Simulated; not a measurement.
Level: PBE, no spin polarisation; 420 eV; 6×6×6 Γ-centred mesh; fermi-dirac occupations (width 0.1 eV); the program, fixed geometry.

Computed maps in the lattice plane spanned by a (left to right, 5.58 Å, 17 points from zero) and b (bottom to top, 5.58 Å, 17 points from zero), 80° apart, at height 0.750 along c. The fields are smooth PAW ones with compensation charges, not the true ones near nuclei.

Valence density. Digits on a logarithmic scale: 0 up to 0.03 e/Å³, each further digit a factor of 1.6, 9 from 1.3 e/Å³ up:
```
46777654349999633
57999865336999534
57999986433565334
57999986432222224
56899986543211123
45688876543221112
34566665544321112
23344555554332112
54333444554432124
99632334444432248
99952223344332259
99962122333322249
99952111222221126
56532111112221113
23332211124542111
23444322248996312
34555543259999522
```

ELF. Ten even steps from '0' (0.02) to '9' (0.78):
```
89999997017537404
99866899304777205
99622588600243007
99623377630000028
99853466643100137
89987666544332125
47987665444443112
00366654444553100
21003444445553001
77400344455552006
55720134555552027
53740034555542017
77730023332221005
24200111100000000
00002321000210000
24578752016775001
78999984027557202
```

Q: The cell is Na₂ZnAs. Which atoms lie within 0.2 Å of this plane, and where (fractions of a and b)?

A: Na at (0.68, 0.96), Na at (0.04, 0.32), As at (0.22, 0.78). The whole cell:
```
Na Zn As
1.0
     4.27713    3.58130    0.00000
     4.27713   -3.58130    0.00000
     0.00000    0.00000   -5.44008
Na Zn As
4 2 2
Cartesian
  7.0401 -1.0028 -3.9277
  1.5141 1.0028 -1.2077
  7.0401 1.0028 -1.5123
  1.5141 -1.0028 -4.2324
  4.3216 0.0000 0.0000
  4.2326 0.0000 -2.7200
  4.2771 -2.0356 -4.0801
  4.2771 2.0356 -1.3600
```

Origin: a known structure type with other elements, at an estimated volume, so it need not be a known compound.

The run behind this (8 atoms in its input) needed 2.5 min (wall time) on one thread (processor not recorded). The program was a development build.
